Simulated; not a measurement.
# C(111) with CH3 on 25 % of the top atoms and H on the rest: bands and core levels, part 2 of 3

Aim: core-level components, unfolded bands and work function of C(111) with CH3 on 25 % of the top atoms and H on the rest.

DFT, PBE, plane-wave PAW, default files, scalar-relativistic.

So far, gap on the k-mesh (eV): step 2 (relaxation) 2.66.

## (3) Bands by layer

This is the main run. States are solved along the surface zone's path and weighed by where they lie along the normal, since photoemission sees the top layers. The cell holds 4 small cells, so the bands are unfolded.

input.yaml reads:

```yaml
crystal:
  lattice:
    - [5.044499777, 0.0, 0.0]
    - [2.5222498885, 4.3686649563, 0.0]
    - [0.0, 0.0, 21.5736689229]
  atoms:
    - { symbol: H, position: [0.1950366307, 0.0100611931, 0.684521075] }
    - { symbol: H, position: [0.7948272642, 0.1950729034, 0.6845094645] }
    - { symbol: H, position: [0.0100162223, 0.7948704909, 0.6845107427] }
    - { symbol: C, position: [-2.35479e-05, 3.183e-07, 0.665045984] }
    - { symbol: H, position: [0.5049125029, 0.0005425226, 0.6403221253] }
    - { symbol: H, position: [0.0005539778, 0.4945560093, 0.6403226501] }
    - { symbol: H, position: [0.4945628146, 0.5048948206, 0.6403230098] }
    - { symbol: C, position: [-4.1257e-06, 2.891e-07, 0.5928613009] }
    - { symbol: C, position: [0.5012391556, -0.0001221712, 0.5893045889] }
    - { symbol: C, position: [-0.0001224424, 0.4988820797, 0.5893048505] }
    - { symbol: C, position: [0.4988803635, 0.5012418713, 0.5893051802] }
    - { symbol: C, position: [0.8329691661, 0.332691571, 0.567407199] }
    - { symbol: C, position: [0.3333324021, 0.3333331529, 0.5666386474] }
    - { symbol: C, position: [0.834335784, 0.8329704644, 0.567406082] }
    - { symbol: C, position: [0.3326861384, 0.8343392048, 0.5674071219] }
    - { symbol: C, position: [0.8335932868, 0.332108827, 0.4954175258] }
    - { symbol: C, position: [0.3333330487, 0.3333333826, 0.4950190637] }
    - { symbol: C, position: [0.834296928, 0.833593439, 0.4954170107] }
    - { symbol: C, position: [0.3321076522, 0.8342976023, 0.4954174258] }
    - { symbol: C, position: [0.1664227855, 0.1667262122, 0.4713672229] }
    - { symbol: C, position: [0.6668491137, 0.1664234527, 0.4713673665] }
    - { symbol: C, position: [0.1667274939, 0.666850067, 0.4713668262] }
    - { symbol: C, position: [0.6666668152, 0.6666668121, 0.4717337441] }
    - { symbol: C, position: [0.166666667, 0.166666667, 0.39978606] }
    - { symbol: C, position: [0.666666667, 0.166666667, 0.39978606] }
    - { symbol: C, position: [0.166666667, 0.666666667, 0.39978606] }
    - { symbol: C, position: [0.666666667, 0.666666667, 0.39978606] }
    - { symbol: C, position: [0.0, 0.0, 0.375921223] }
    - { symbol: C, position: [0.5, 0.0, 0.375921223] }
    - { symbol: C, position: [0.0, 0.5, 0.375921223] }
    - { symbol: C, position: [0.5, 0.5, 0.375921223] }
    - { symbol: H, position: [0.0, 0.0, 0.324469613] }
    - { symbol: H, position: [0.5, 0.0, 0.324469613] }
    - { symbol: H, position: [0.0, 0.5, 0.324469613] }
    - { symbol: H, position: [0.5, 0.5, 0.324469613] }
kpoints:
  mp_grid: { grid: [6, 6, 1] }
scf:
  occupations: { method: fermi_dirac, width: 0.02 }
  n_extra_bands: 25
hamiltonian:
  xc: pbe
  pseudopotentials: { kind: paw }
output:
  forces: true
  write_potential: true
  volumetric_format: []
  dos:
    projected:
      site_lists:
        adsorbate: [3, 0, 1, 2, 4, 5, 6]
        layer_1: [7, 8, 9, 10]
        layer_2: [11, 12, 13, 14]
        layer_3: [15, 16, 17, 18]
        middle: [19, 20, 21, 22]
        other_layers: [23, 24, 25, 26, 27, 28, 29, 30, 31, 32, 33, 34]
    de: 0.05
    e_range: [-30, 12]
    method: { smearing: { sigma: 0.12, scheme: gaussian } }
  eigenstates:
    kpoints:
      - [0.33333333, -0.33333333, 0.0]
      - [0.25, -0.375, 0.0]
      - [0.16666667, -0.41666667, 0.0]
      - [0.08333333, -0.45833333, 0.0]
      - [0.0, 0.5, 0.0]
      - [-0.08333333, 0.45833333, 0.0]
      # [... 29 more points ...]
      - [0.25, 0.5, 0.0]
      - [0.29166667, -0.41666667, 0.0]
    e_range: [-8.0, 6.0]
    unfold:
      supercell_matrix: [[2, 0, 0], [0, 2, 0], [0, 0, 1]]
      layers:
        axis: 3
        edges: [0.139058, 0.427893, 0.427993, 0.572264, 0.572364, 0.86993]
efield:
  axis: 3
  dipole_correction: true
```

Command:

```
dft run input.yaml --threads 4 --pin off --max-ram 11264MiB --backend cpu --events-out ev --progress --plain --runs-dir out
```

Numbers of over 12 decimals in the logs are rounded to 6 here.

The log of the run:

```text
[...]
Crystal: 35 atoms, lattice volume = 475.435 Å³
Basis set: ecut = 420 eV, 9355 PW (Γ), exchange–correlation on 72×72×300 points (8 copies of the dense FFT grid, shifted against one another)
Bands: 80, of which v1, the nominal top of the filled ones, is band 55 counted from 1 (54 counted from 0)
Symmetry: 1 space group operations
[...]
k-points: 20 of 36 (time reversal used)
[...]
SCF iter   1: F=—  HF=-6431.703222 eV  |F-HF|=—  |Δ(HF+E_count)|=         —  Δρ=3.44e-3  dr2=1.62e-1  ethr=1.77e-3  p=0.063 e·Å  D=2.38e-2 V/Å  ΔV_dip=-0.51 eV  dr2_dipole=4.21e-3  V_vac-E_F(+/−)=2.58/3.09 eV  ⟨swp⟩=16.9  Hψ=13280  notcnv=0  defer=185
[...]
SCF iter   8: F=-6431.688384 eV  HF=-6431.688384 eV  |F-HF|=5.04e-9  |Δ(HF+E_count)|=   1.24e-7  Δρ=1.88e-6  dr2=1.33e-8  ethr=9.09e-11  p=0.021 e·Å  D=8.03e-3 V/Å  ΔV_dip=-0.17 eV  dr2_dipole=2.97e-11  V_vac-E_F(+/−)=2.20/2.37 eV  ⟨swp⟩=31.8  Hψ=18485  notcnv=0
SCF 1 converged in 8 iterations: F = -6431.688384 eV  dr2 = 1.33e-8
[...]
NSCF: frozen V_eff on 37 k-points
efield: sawtooth ramp at fractional position 0.9545 (kept from the solve that this one continues, or follows in the run), width 0.1000; the density the first Hamiltonian is built on has a dipole p = 0.021 e·Å; the dipole correction subtracts the counter field D = 8.03e-3 V/Å, which shifts the + side's vacuum level by -0.17 eV against the − side's; the planar-averaged density in the ramp window peaks in size at 6.4e-6 e/Å³
[...]
SCF converged after 8 iterations
Free energy (F): -6431.688384 eV
[...]
Internal energy: -6431.688384 eV  (E = F + TS)
E sigma→0 (E₀):  -6431.688384 eV
Fermi energy:    2.967038 eV
Dipole field:    D = 0.008032 V/Å  (p = 0.021103 e·Å, saw-weighted, corrected)
Work function:   Φ+ = 2.1965 eV   Φ− = 2.3698 eV
[...]
--- Forces (eV/Å), atoms counted from 1 ---
  atom   1  H      0.00043835    -0.00059322    -0.00087347
  atom   2  H      0.00062274     0.00042590    -0.00042548
  atom   3  H     -0.00034395     0.00010427    -0.00046063
  atom   4  C     -0.00014262     0.00003445     0.00567066
  atom   5  H      0.00073362     0.00074680     0.00281580
  atom   6  H     -0.00023577    -0.00147077     0.00257854
  atom   7  H     -0.00142520     0.00093792     0.00256132
  atom   8  C      0.00006613     0.00002572    -0.00165725
  atom   9  C     -0.00040415    -0.00003119     0.00037378
  atom  10  C      0.00008319     0.00008954     0.00027010
  atom  11  C     -0.00001604    -0.00037351     0.00022630
  atom  12  C      0.00025104    -0.00058401    -0.00157020
  atom  13  C      0.00013863     0.00011543    -0.00146072
  atom  14  C      0.00061431     0.00043484    -0.00128986
  atom  15  C     -0.00015955     0.00012066    -0.00121184
  atom  16  C      0.00038222     0.00078014    -0.00106204
  atom  17  C     -0.00002950     0.00000675     0.00131479
  atom  18  C     -0.00075214    -0.00003821    -0.00099864
  atom  19  C      0.00051216    -0.00073832    -0.00106768
  atom  20  C      0.00020054    -0.00001719    -0.00068731
  atom  21  C      0.00014159     0.00017581    -0.00091217
  atom  22  C     -0.00045005    -0.00009756    -0.00048077
  atom  23  C     -0.00017280    -0.00005271    -0.00137914
  atom  24  C     -0.03225688    -0.00597114    -0.92658573
  atom  25  C      0.02124903    -0.02488838    -0.92655288
  atom  26  C      0.01099758     0.03086955    -0.92671915
  atom  27  C     -0.00004157    -0.00001075    -0.78335815
  atom  28  C     -0.00000490     0.00001041     0.74702427
  atom  29  C      0.00025563     0.00022474     0.79049188
  atom  30  C      0.00006250    -0.00033289     0.79049336
  atom  31  C     -0.00030956     0.00009669     0.79044950
  atom  32  H     -0.00000397    -0.00000013     0.10897163
  atom  33  H     -0.00113298    -0.00217361     0.11182431
  atom  34  H     -0.00131683     0.00206670     0.11182840
  atom  35  H      0.00244958     0.00010678     0.11182260
  max |Σ_I F_I| component: 3.59e-5 eV/Å
--- Band table (eV; the first three rows and the last of 20) ---
  k-point 0: bands = [... 51 lower, 0.5738, 0.5738, 1.6278, 1.6278, 4.2924, 4.5342, 5.6105, 6.2584, ... 21 higher]
  k-point 1: bands = [... 51 lower, 0.2087, 0.2637, 0.9145, 1.3685, 4.4949, 4.7004, 5.8012, 6.4581, ... 21 higher]
  k-point 2: bands = [... 51 lower, -0.7090, -0.4710, 0.1174, 0.7139, 5.0648, 5.1824, 6.3357, 6.4942, ... 21 higher]
  k-point 19: bands = [... 51 lower, -0.3600, -0.2610, -0.0636, -0.0425, 5.7715, 5.9023, 5.9523, 5.9585, ... 21 higher]
```

The job ended after 2.1 min (4 threads of Arm Neoverse V1, shared host; peak memory 1.9 GiB; 8.3 min of CPU time).

The column dr2 measures how far the density is from self-consistency, as an energy; F and HF (Harris–Foulkes) agree once it is small.

Numbers from this step:

```yaml
fermi_energy: 2.967 eV
zero_of_energy: valence-band maximum
share_of_occupied_states_in_no_projected_shell: 0.0036 of the occupied states in the window
```

A(k,E), total over k along the path and E. Zero: valence-band maximum.

Values in eV⁻¹, 12 rows by 16 columns, each cell a mean:
```
0.79 1.05 0.96 1.45 1.56 1.78 2.34 2.09 1.33 1.52 1.52 1.63 1.45 1.23 0.91 0.80
0.16 0.16 0.60 0.90 1.19 1.06 0.91 0.99 1.37 1.45 1.43 1.16 1.31 0.58 0.25 0.17
0.23 0.21 0.26 0.87 1.11 1.05 1.34 1.25 0.94 1.30 0.59 0.15 0.11 0.07 0.12 0.23
0.02 0.02 0.03 0.07 0.63 1.39 1.34 1.38 1.26 0.22 0.08 0.07 0.06 0.07 0.06 0.02
0.01 0.01 0.02 0.03 0.06 0.16 0.36 0.27 0.10 0.05 0.03 0.03 0.04 0.02 0.01 0.01
0.01 0.01 0.02 0.03 0.05 0.11 0.23 0.17 0.08 0.04 0.03 0.02 0.02 0.02 0.01 0.01
0.01 0.01 0.02 0.05 0.14 0.95 1.72 1.50 0.54 0.09 0.04 0.03 0.03 0.02 0.02 0.01
0.04 0.04 0.09 0.54 1.12 2.20 2.62 2.46 1.81 1.14 0.23 0.09 0.07 0.05 0.03 0.03
0.05 0.14 0.71 0.55 1.56 1.80 1.38 1.63 1.77 1.19 1.48 1.27 0.89 0.31 0.09 0.05
0.41 0.84 0.59 1.67 1.69 0.98 0.16 0.34 1.39 1.54 1.10 1.07 1.17 1.37 0.96 0.39
2.13 1.46 1.63 1.64 1.75 0.86 0.79 0.79 1.22 1.53 1.66 1.62 1.48 1.33 1.15 2.04
1.12 1.06 1.48 1.31 0.76 0.24 0.21 0.23 0.35 0.99 0.79 1.19 1.37 1.61 1.94 1.25
```
Columns: k along the path (Å⁻¹) from 0 to 3.93; rows upwards: E (eV) from -6.36 to 7.04.

A(k,E), top over k along the path and E. Zero: valence-band maximum.

Ten even steps from '_' (0.00 eV⁻¹) to '@' (0.94 eV⁻¹), each cell a mean:
```
======++==++++++==--**######**++--==++**++==**%%**==--::====
::::::::::::----==============----======--====--==------::::
........::----====--::------::--++====----==++++==--........
..________..::::::--==--::--====--::::++++::..____..::::....
----::::----****::..::::----::::..==##::________________::--
______________--%%--............##**..________________..____
________________..##%%++--==##%%--__________________________
____________________::**%%##--..____________________________
____________________________________________________________
____________________________________________________________
____________________________________________________________
______________________--==--..______________________________
__________________..----::::--::..__________________________
______________..::--++%%@@@@**==--..________________________
__________..::..--==##======++**==----..____________________
________....__::--++----..::==--==--::==--::..______________
______::..__..====----..____..==--::==::::--======::..______
..::::....::++====--..________..--==::==--::......----::....
--==--====**++++**==::........--++++**++========--::--====--
******========++==::----====------++--==++++++++**++----==**
##++--====++++==--::::::::::..::::------==**######%%%%++**%%
::----==++==----........____......----::::----::----++**--::
```
Columns: k along the path (Å⁻¹) from 0 to 3.93; rows upwards: E (eV) from -6.36 to 7.04.

A(k,E), middle over k along the path and E. Zero: valence-band maximum.

Ten even steps from '0' (0.00 eV⁻¹) to '9' (1.52 eV⁻¹), each cell a mean:
```
111211234358885321112222221211
000000001111221122112332421000
000000000000000111222346310000
000000000000000000012110000000
000000000000000000000000000000
000000000000000000000000000000
000000000000000000000000000000
000000000000000000000000000000
000000000000000000000000000000
000000000000000000000000000000
000000000000000000000000000000
000000000015762000000000000000
000000000254235410000000000000
000000024456766553000000000000
000001323556984545620000000000
000022024558468432366311000000
000320154361003661212577631000
013101644510001247222111244310
232236444510001434742222113442
864244335212221132246532221148
322333233000000021222456433343
121232231000000003111221344410
```
Columns: k along the path (Å⁻¹) from 0 to 3.93; rows upwards: E (eV) from -6.36 to 7.04.

A(k,E), bottom over k along the path and E. Zero: valence-band maximum.

Values in eV⁻¹, 12 rows by 16 columns, each cell a mean:
```
0.26 0.45 0.39 0.26 0.39 0.44 0.59 0.52 0.34 0.38 0.44 0.72 0.54 0.39 0.36 0.27
0.02 0.03 0.37 0.40 0.18 0.23 0.22 0.23 0.28 0.27 0.60 0.33 0.32 0.13 0.03 0.02
0.01 0.01 0.02 0.39 0.49 0.17 0.22 0.20 0.22 0.64 0.23 0.04 0.02 0.01 0.01 0.01
0.00 0.00 0.01 0.03 0.27 0.64 0.62 0.64 0.58 0.09 0.02 0.01 0.01 0.01 0.00 0.00
0.00 0.00 0.01 0.01 0.02 0.05 0.10 0.08 0.04 0.02 0.01 0.01 0.01 0.00 0.00 0.00
0.00 0.00 0.01 0.01 0.02 0.04 0.08 0.06 0.03 0.01 0.01 0.01 0.01 0.00 0.00 0.00
0.00 0.00 0.01 0.01 0.05 0.33 0.62 0.53 0.18 0.03 0.01 0.01 0.01 0.01 0.00 0.00
0.01 0.01 0.02 0.15 0.36 0.81 0.97 0.94 0.63 0.36 0.07 0.02 0.02 0.01 0.01 0.01
0.01 0.04 0.20 0.18 0.55 0.56 0.27 0.37 0.60 0.45 0.46 0.39 0.27 0.09 0.02 0.01
0.09 0.24 0.18 0.56 0.57 0.23 0.04 0.08 0.41 0.46 0.45 0.42 0.42 0.43 0.28 0.09
0.71 0.45 0.53 0.57 0.55 0.28 0.27 0.27 0.36 0.50 0.43 0.51 0.56 0.54 0.38 0.68
0.35 0.40 0.53 0.45 0.17 0.04 0.04 0.04 0.07 0.31 0.23 0.29 0.31 0.46 0.70 0.39
```
Columns: k along the path (Å⁻¹) from 0 to 3.93; rows upwards: E (eV) from -6.36 to 7.04.

Peaks of A(k,E) at the labelled points: for each region the eleven nearest the zero at most, each over 6 % of that point's highest, less those above the energy where the solved bands run out; weight and spread sum the levels within three half widths or 0.3 eV, so near peaks share levels. Peaks of the spectral function, the first 40 of 81 rows:

| point | weight on | E (eV) | A (1/eV) | weight near the peak | rms spread of levels (eV) |
| --- | --- | --- | --- | --- | --- |
| K | total | -5.54 | 2.82 | 1.461 | 0.113 |
| K | total | -4.76 | 4.398 | 2.711 | 0.099 |
| K | total | 4.46 | 0.654 | 0.303 | 0.037 |
| K | total | 5.38 | 0.309 | 0.12 | 0 |
| K | total | 6.76 | 1.07 | 1.358 | 0.241 |
| K | top | -5.54 | 1.183 | 0.677 | 0.129 |
| K | top | -4.74 | 0.97 | 0.521 | 0.079 |
| K | top | -4.04 | 0.293 | 0.148 | 0.156 |
| K | top | 4.46 | 0.557 | 0.262 | 0.038 |
| K | top | 5.38 | 0.245 | 0.101 | 0 |
| K | top | 6.7 | 0.614 | 0.442 | 0.17 |
| K | middle | -5.54 | 0.68 | 0.339 | 0.123 |
| K | middle | -4.8 | 2.106 | 1.253 | 0.089 |
| K | bottom | -5.54 | 0.955 | 0.444 | 0.069 |
| K | bottom | -4.68 | 1.49 | 0.936 | 0.111 |
| Γ | total | -5.7 | 0.319 | 0.233 | 0.224 |
| Γ | total | -4.76 | 1.952 | 0.922 | 0.043 |
| Γ | total | -1.98 | 4.501 | 1.995 | 0 |
| Γ | total | -1.36 | 3.09 | 2.943 | 0.154 |
| Γ | total | -1.06 | 4.785 | 2.943 | 0.154 |
| Γ | total | 0 | 4.39 | 1.996 | 0 |
| Γ | total | 2.7 | 2.455 | 1.815 | 0.12 |
| Γ | total | 2.88 | 2.712 | 1.815 | 0.12 |
| Γ | total | 3.98 | 2.221 | 0.949 | 0 |
| Γ | total | 4.62 | 2.12 | 0.905 | 0 |
| Γ | total | 5.9 | 1.961 | 1.023 | 0.1 |
| Γ | top | -5.7 | 0.258 | 0.178 | 0.22 |
| Γ | top | -5.24 | 0.246 | 0.125 | 0.16 |
| Γ | top | -4.76 | 0.61 | 0.306 | 0.07 |
| Γ | top | -1.98 | 0.688 | 0.291 | 0 |
| Γ | top | -1.06 | 1.415 | 0.827 | 0.144 |
| Γ | top | 0 | 0.739 | 0.328 | 0 |
| Γ | top | 2.66 | 1.568 | 0.757 | 0.05 |
| Γ | top | 3.98 | 0.342 | 0.13 | 0 |
| Γ | top | 4.64 | 0.706 | 0.313 | 0 |
| Γ | top | 5.9 | 0.66 | 0.342 | 0.092 |
| Γ | top | 6.64 | 0.978 | 0.694 | 0.153 |
| Γ | middle | -4.76 | 0.614 | 0.281 | 0.008 |
| Γ | middle | -1.98 | 2.981 | 1.361 | 0 |
| Γ | middle | -1.38 | 1.29 | 0.9 | 0.165 |

The DOS has structure finer than the step of the table below, so its rows give means over 2 eV, whole bins alone (the curve runs from -22.3 to 7.91 eV). Peaks (eV: height): total -5.9: 13.6, -5.3: 13.3, -4.8: 15.5, 6.9: 16.0; C 2p -5.9: 11.4, -5.3: 10.9, -4.8: 13.2, -2.9: 9.70; C 2s -15.9: 3.52, -14.6: 4.80, -10.9: 3.31, -10.0: 3.61; H 1s -5.3: 1.82, -4.5: 1.90, 4.9: 1.56, 5.8: 1.58.

Table of DOS by E, zero at the valence-band maximum; means over each step; values in states/eV/cell:

| E (eV) | total | C 2p | C 2s | H 1s |
| --- | --- | --- | --- | --- |
| -20 | 0.945 | 0.223 | 0.692 | 0.0233 |
| -18 | 2.43 | 0.828 | 1.51 | 0.0757 |
| -16 | 3.67 | 1.33 | 2.18 | 0.141 |
| -14 | 4.61 | 1.70 | 2.56 | 0.320 |
| -12 | 3.97 | 2.21 | 1.45 | 0.281 |
| -10 | 5.16 | 3.28 | 1.53 | 0.309 |
| -8 | 7.10 | 5.46 | 0.933 | 0.650 |
| -6 | 9.63 | 7.93 | 0.593 | 1.07 |
| -4 | 10.9 | 9.50 | 0.401 | 1.01 |
| -2 | 5.85 | 5.36 | 0.118 | 0.347 |
| 0 | 0.695 | 0.674 | 0.0116 | 0.00671 |
| 2 | 0.242 | 0.0185 | 0.0261 | 0.0544 |
| 4 | 3.59 | 0.453 | 0.267 | 0.751 |
| 6 | 9.46 | 2.87 | 1.42 | 1.02 |

This run's widths, added to any smearing of the DOS itself: Gaussian 0.15 eV, Lorentzian 0.05 eV plus 0.03 an eV of depth. Intensity against binding energy, zero at the valence-band maximum; values in % of the maximum within 13 eV:

| binding energy (eV) | 21.2 eV | 150 eV | 1486.7 eV | 2984.3 eV | 8047.8 eV |
| --- | --- | --- | --- | --- | --- |
| 0 | 4.66 | 4.35 | 1.42 | 1.02 | 0.784 |
| 2 | 45.6 | 41.9 | 13.3 | 9.68 | 7.47 |
| 4 | 86.0 | 81.2 | 29.6 | 23.1 | 19.1 |
| 6 | 80.6 | 87.0 | 47.9 | 42.6 | 39.4 |
| 8 | 56.2 | 73.2 | 58.6 | 56.0 | 54.4 |
| 10 | 34.4 | 73.0 | 88.4 | 88.7 | 89.0 |
| 12 | - | 47.8 | 60.7 | 61.1 | 61.3 |
| 14 | - | 65.0 | 95.3 | 97.0 | 97.9 |
| 16 | - | 69.9 | 108 | 110 | 112 |
| 18 | - | 40.6 | 63.9 | 65.5 | 66.4 |
| 20 | - | 21.5 | 35.6 | 36.6 | 37.2 |
| 22 | - | 2.06 | 3.22 | 3.29 | 3.34 |

Maxima picked by a test of local sharpness, so broad peaks and shoulders can be missing; peaks within 0.45 eV of a curve's cut are left out. Valence peaks, by row, the first 40 of 69 rows:

| photon energy (eV) | binding energy (eV) | height (% of the maximum within 13 eV) | main shell | its share (%) |
| --- | --- | --- | --- | --- |
| 21.2 | 10.06 | 34.85 | C 2p | 84.79 |
| 21.2 | 7.911 | 56.68 | C 2p | 87.62 |
| 21.2 | 7.461 | 60.25 | C 2p | 89.52 |
| 21.2 | 7.111 | 57.33 | C 2p | 90.39 |
| 21.2 | 5.861 | 84.08 | C 2p | 90.22 |
| 21.2 | 5.261 | 88.44 | C 2p | 87.35 |
| 21.2 | 4.711 | 100 | C 2p | 89.63 |
| 21.2 | 4.511 | 98.96 | C 2p | 88.81 |
| 21.2 | 3.211 | 67.44 | C 2p | 94.95 |
| 21.2 | 2.861 | 67.3 | C 2p | 95.83 |
| 21.2 | 2.511 | 62.97 | C 2p | 95 |
| 21.2 | 1.961 | 46.01 | C 2p | 94.06 |
| 21.2 | 1.411 | 45.05 | C 2p | 92.29 |
| 150 | 15.76 | 74.44 | C 2s | 84.27 |
| 150 | 14.61 | 86.69 | C 2s | 84.22 |
| 150 | 13.26 | 74.99 | C 2s | 82.47 |
| 150 | 11.61 | 67.12 | C 2s | 66.8 |
| 150 | 10.86 | 84.21 | C 2s | 62.57 |
| 150 | 10.06 | 74.15 | C 2s | 62.78 |
| 150 | 8.211 | 74.13 | C 2p | 58.42 |
| 150 | 7.511 | 75.97 | C 2p | 63.97 |
| 150 | 5.911 | 89.59 | C 2p | 76.2 |
| 150 | 5.261 | 88.03 | C 2p | 80.66 |
| 150 | 4.711 | 100 | C 2p | 80.59 |
| 150 | 3.461 | 62.66 | C 2p | 87.57 |
| 150 | 3.211 | 61.81 | C 2p | 91.13 |
| 150 | 2.861 | 62.57 | C 2p | 90.57 |
| 1487 | 18.36 | 69.59 | C 2s | 98.32 |
| 1487 | 16.91 | 87.29 | C 2s | 98.05 |
| 1487 | 15.76 | 114.7 | C 2s | 97.95 |
| 1487 | 14.61 | 131.4 | C 2s | 97.91 |
| 1487 | 13.31 | 104.7 | C 2s | 97.54 |
| 1487 | 11.61 | 84.62 | C 2s | 94.7 |
| 1487 | 10.86 | 100 | C 2s | 93.66 |
| 1487 | 10.06 | 89.91 | C 2s | 93.81 |
| 1487 | 9.061 | 56.16 | C 2s | 92.32 |
| 1487 | 8.211 | 61.88 | C 2s | 85.76 |
| 1487 | 7.511 | 56.24 | C 2s | 82.69 |
| 1487 | 5.961 | 48.74 | C 2s | 72.3 |
| 1487 | 4.561 | 46.65 | C 2s | 65.45 |

[end of part 2 of 3]

[Logs are printed without paths, hosts, clocks, repeated set-up lines and the standing remarks that a program may print on its own settings, such as how far it seeks lower states.]

[Hosts, paths, dates, database ids (printed as entryN), source tags and the programs' standing remarks are cut or masked in the printed files.]

[Maps of the electrostatic potential energy from the program leave out the sawtooth potential of an applied field or a dipole correction, so their vacuum need not be flat; work functions include it.]
